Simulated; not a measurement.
**Sc started on a Hf site next to H started midway between two neighbours in monoclinic HfO2, 97 atoms, charge −1 (first site at 0.639, 0.521, 0.604 in fractions of the cell)**

All numbers come from an electronic-structure code (PAW, plane waves, no spin–orbit coupling) at the single k point (¼, ¼, ¼) without its symmetry partners. The atoms were relaxed with PBEsol in a fixed cell; other functionals are single points on those atoms unless said otherwise. The valence top and gap of the host come from its small cell on a dense mesh, with the band extrema sought between the mesh points, lined up by the mean potential, PBEsol gap 3.97 eV, r²SCAN gap 4.58 eV. The charge correction uses an assumed dielectric constant of 18.

Cell: a = 10.192 Å, b = 10.353 Å, c = 10.541 Å, α = 90.00°, β = 99.61°, γ = 90.00°.

Nearest atoms after relaxation, from the placed atom (for vacancies from the middle of the vacant sites): O at 2.06 Å, O at 2.07 Å, O at 2.12 Å, H at 2.13 Å, O at 2.20 Å, O at 2.21 Å, O at 2.22 Å, O at 2.24 Å.

Chemical potentials μ are those of reference phases of the elements at zero temperature by the same functional (the usual solids, diamond for C, grey Sn, and the molecules H2, N2, O2, F2, Cl2, Br2 and S8).

| functional | E(defect) − E(host) − Σ nμ + q·E_VBM (eV) | monopole (eV) | alignment (eV) | formation energy at E_F = VBM (eV) | moment (μB) | wall time, shared host |
| --- | --- | --- | --- | --- | --- | --- |
| PBEsol | 4.57 | 0.11 | 0.15 | 4.83 | 0.9 | 37 s on NVIDIA GB300 (relaxation) |
| r²SCAN | 5.45 | 0.11 | 0.16 | 5.72 | 1.0 | 17 s on NVIDIA GB300 |

r²SCAN one-electron levels near the gap (the ten most localised at most), from the host's valence top, not corrected for the charge's images:

```csv
level (eV),spin,filling,atoms sharing it,element of the atom with most weight
-0.16,up,1.00,33.0,spread
-0.16,down,1.00,33.2,spread
-0.13,up,1.00,36.3,spread
-0.13,down,1.00,36.4,spread
4.71,up,0.96,50.2,spread
4.78,up,0.03,57.0,spread
4.79,down,0.01,69.7,spread
4.82,down,0.00,69.1,spread
```

The charge may sit partly in a band of the host, at the cell's one k point and not at the band edge; then the formation energy is too high and the charge correction doesn't apply as it stands.

All elements are taken at their own reference at once; growth conditions shift these energies, within the limits that competing phases set.

One k point and a cell of this size can leave errors of several tenths of an eV in such numbers.
